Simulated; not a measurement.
## In₂TeH₂: competing structures

Method: DFT PBE, scalar-relativistic, plane waves, PAW. Settings: cutoff 420 eV, Γ-centred meshes spaced at most about 0.3 Å⁻¹, and about 0.25 Å⁻¹ or finer for metals (2π included), Gaussian smearing. No spin polarisation.

Formation energies are uncorrected and refer to the elements' standard structures at the same level (H₂ as a molecule).

These are static total energies at zero pressure. The comparison covers the computed candidates alone. The k mesh leaves some 4 meV/atom of noise in the energy of each metallic cell. Weakly bound directions are ill-defined at this level, which has no dispersion term (P-3m1, Cmmm), and this can change margins and order among such cells. These runs have no spin–orbit coupling, which can matter for Te. The reference form of Te is held partly by dispersion forces, which this level lacks. With hydrogen, zero-point motion can shift formation energies by some tens of meV/atom.

Invented guesses were relaxed alike, and ends that match in structure were merged. ΔE counts from the first row. Coordination counts H or Te atoms around In (for each partner element, those within 1.25 times its shortest distance or 1.15 times the sum of covalent radii, where it is the nearest in units of that sum or under 1.3). The ends were matched against large subsets of the Crystallography Open Database and the Materials Project, so a missing match doesn't prove that a structure is unreported.

| # | reached from | type and space group | atoms | Å³/atom | coordination | ΔE (meV/atom) | gap on mesh (eV) | in databases |
| --- | --- | --- | --- | --- | --- | --- | --- | --- |
| 1 | SrZn2Sb2 type (P-3m1) | P-3m1 (No. 164) | 5 | 21.6 | In 4 | 0 | 0.00 | no match |
| 2 | CeMn2Si2 type (I4/mmm) | I4/mmm (No. 139) | 5 | 20.0 | In 4 | 174 | 0.00 | no match |
| 3 | Lu2InNi2 type (Cmmm) | Cmmm (No. 65) | 5 | 19.3 | In 4 | 178 | 0.00 | no match |
| 4 | random cell | P4/mmm (No. 123) | 5 | 22.7 | In 4 | 333 | 0.00 | no match |

The lowest: Space group P-3m1 (No. 164), trigonal, a = 4.535 Å, c = 6.074 Å. In has 1 H at 1.90 Å, 3 H at 2.75 Å and 3 Te at 3.10 Å; Te is surrounded by 6 In at 3.10 Å and 6 H at 3.63 Å; H has 1 In at 1.90 Å, 3 In at 2.75 Å, 3 H at 2.82 Å and 3 Te at 3.63 Å. Its energy over the elements is +0.18 eV/atom. It can't be a ground state, since the elements alone are lower. An observed structure of this formula, if there is one, may be missing.

```yaml
crystal:
  lattice:
    - [4.53457, 0.00000, 0.00000]
    - [-2.26728, 3.92705, 0.00000]
    - [0.00000, 0.00000, 6.07439]
  atoms:
    - { symbol: In, position: [0.33333, 0.66667, 0.27346] }
    - { symbol: In, position: [0.66667, 0.33333, 0.72654] }
    - { symbol: Te, position: [0.00000, 0.00000, 0.00000] }
    - { symbol: H, position: [0.33333, 0.66667, 0.58621] }
    - { symbol: H, position: [0.66667, 0.33333, 0.41379] }
```

The second: Space group I4/mmm (No. 139), tetragonal, a = 4.521 Å, c = 9.789 Å. In has 4 H at 2.33 Å, 4 In at 3.20 Å and 4 Te at 3.33 Å; around Te lie 2 H at 3.03 Å and 8 In at 3.33 Å; around H lie 4 In at 2.33 Å and 1 Te at 3.03 Å. The shortest distance is 1.90 Å (In–H) in the first and 2.33 Å (In–H) in the second. Cells relaxed within their symmetry can be saddle points. Some structure types and database cells were kept out of the candidates from the start, so a known form may be missing.
